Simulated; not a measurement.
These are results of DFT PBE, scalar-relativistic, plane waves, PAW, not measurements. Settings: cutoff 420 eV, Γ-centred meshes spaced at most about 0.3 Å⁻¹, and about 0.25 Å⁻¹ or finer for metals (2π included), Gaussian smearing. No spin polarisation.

Energies over the elements count from the elements' standard structures at the same level, with no fitted energy shifts.

These are static total energies at zero pressure. The comparison covers the computed candidates alone. These runs have no spin–orbit coupling, which can matter for Bi. The reference form of Se is held partly by dispersion forces, which this level lacks.

A search for BiSe4 gave 9 distinct relaxed structures. Coordination counts Se atoms around Bi (those within 1.25 times the shortest such distance or 1.15 times the sum of covalent radii, 1.27 where that leaves under three; a plus sign parts nearer from farther groups). Cells relaxed within their symmetry can be saddle points.

Q: Which structure of BiSe4 came out lowest?

A: The one with space group P4/mcc (No. 124), reached from: a cell proposed by chemical analogy. It has a = 6.030 Å, c = 7.820 Å, 28.4 Å³/atom, no gap on the mesh. Around Bi lie 8 Se at 3.10 Å; Se is surrounded by 1 Se at 2.37 Å and 2 Bi at 3.10 Å. Its energy over the elements is −0.08 eV/atom. It lies below the elements, which doesn't yet make it stable against other compounds or structures. An observed structure of this formula, if there is one, may be missing.

```cif
data_structure
_symmetry_space_group_name_H-M 'P4/mcc'
_symmetry_Int_Tables_number 124
_cell_length_a 6.0297
_cell_length_b 6.0297
_cell_length_c 7.8203
_cell_angle_alpha 90.000
_cell_angle_beta 90.000
_cell_angle_gamma 90.000
_cell_volume 284.32
loop_
_atom_site_label
_atom_site_type_symbol
_atom_site_symmetry_multiplicity
_atom_site_Wyckoff_symbol
_atom_site_fract_x
_atom_site_fract_y
_atom_site_fract_z
_atom_site_occupancy
Bi1 Bi 2 a 0.00000 0.00000 0.75000 1
Se1 Se 8 m 0.14717 0.63026 0.50000 1
```

Q: How much higher is the I4/mmm structure with 27.2 Å³/atom and coordination Bi 2+8 (reached from: SrGa4 type (I4/mmm))?

A: 0.34 eV/atom. It has no gap on its mesh.

Q: How much higher is the Fd-3m structure with 28.5 Å³/atom and coordination Bi 4 (reached from: random cell)?

A: 0.55 eV/atom. It has no gap on its mesh.

Some types were kept out of the candidates beforehand, so the set may lack a known form.
